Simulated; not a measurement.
The system is CrTe2.

```
Cr Te
1.0
     1.99821    1.15367    6.04134
    -1.99821    1.15367    6.04134
     0.00000   -2.30733    6.04134
Cr Te
1 2
Cartesian
  0.0000 0.0000 0.0000
  0.0000 0.0000 4.5673
  0.0000 0.0000 13.5568
```

The cell was built by a generator and needn't be a form met in nature.

Base run:

```yaml
Program: an electronic-structure code
Functional: PBEsol
Potentials_or_basis: built-in PAW
Cutoff: 420 eV
Density_cutoff: 1680 eV
k_mesh: 6 × 6 × 6
Occupations: gaussian, width 0.05 eV
Spin: collinear spin, ferromagnetic start
Starting_moments: "[3.0, 0.0, 0.0] μB"
Hubbard_terms: Cr d U = 8 eV
```

Its results: band gap on the k mesh none (metal or under the smearing width); pressure 3.3 GPa; net moment 3.15 μB per cell; site moments Cr +3.91; Te -0.34 μB; largest force 0.673 eV/Å.

The run is repeated on the same cell with these changes: functional from PBEsol to PBE; hubbard terms from Cr d U = 8 eV to Cr d U = 7 eV. What comes out?

Band gap on the k mesh none (metal or under the smearing width); pressure 5.3 GPa; net moment 3.02 μB per cell; site moments Cr +3.84; Te -0.35 μB; largest force 0.705 eV/Å.

Several settings changed at once, so the effect can't be laid on one alone.

Caveats: the magnetic or orbital state may not be the lowest; a cell with one magnetic atom can't hold antiferromagnetic order, which such compounds often take; the U is typed as a test and isn't derived for this compound; the PAW data sets come from PBE, with cores solved anew for the run's functional, which leaves a small shift of forces and pressure (some runs).

Not every run made on this cell is shown here.

Wall times with 3 atoms in the input: PBE+U single point, 7.4 s; PBEsol+U single point, 9.4 s. They ran on 2 threads of Arm Neoverse V2. Launch command: `dft run input.yaml --threads 2 --pin off --max-ram 5632MiB --backend cpu --events-out ev --progress --plain --runs-dir out`. Each time covers all that its run computed. The hosts were shared with other jobs. The program was a development build.
